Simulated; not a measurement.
## Relaxing gold (bcc)

The calculation used an electronic-structure code, DFT, LDA (PW92), plane waves (420 eV) with PAW, scalar-relativistic. The PAW files were generated under PBE, with cores re-solved for the functional.

k-point mesh 14×14×14, Fermi-Dirac smearing 0.1 eV, no spin polarisation. Cell and atoms relax.

Starting structure:

```yaml
crystal:
  lattice:
    - [-1.61845, 1.61845, 1.61845]
    - [1.61845, -1.61845, 1.61845]
    - [1.61845, 1.61845, -1.61845]
  atoms:
    - { symbol: Au, position: [0.00000, 0.00000, 0.00000] }
```

Task: What cell does the relaxation end in?

Result: Im-3m with a = 3.213 Å; 16.59 Å³ per atom against 16.96 at the start (-2.2 %).

Task: How much energy does the relaxation gain?

Result: 4.6 meV per atom.

Path of the relaxation (the plane waves are chosen anew near the end, which can shift the energy a little):

| step | E − E(final) (meV/atom) | V (Å³/atom) | P (GPa) | max force (eV/Å) |
| --- | --- | --- | --- | --- |
| 0 | 4.63 | 16.957 | -3.95 | 0.000 |
| 1 | -0.05 | 16.625 | -0.40 | 0.000 |
| 2 | -0.11 | 16.588 | 0.02 | 0.000 |
| 3 | 0.00 | 16.588 | 0.03 | 0.000 |

The run behind this took 2.9 s of wall time on 2 threads (processor not recorded). The program was a development build.
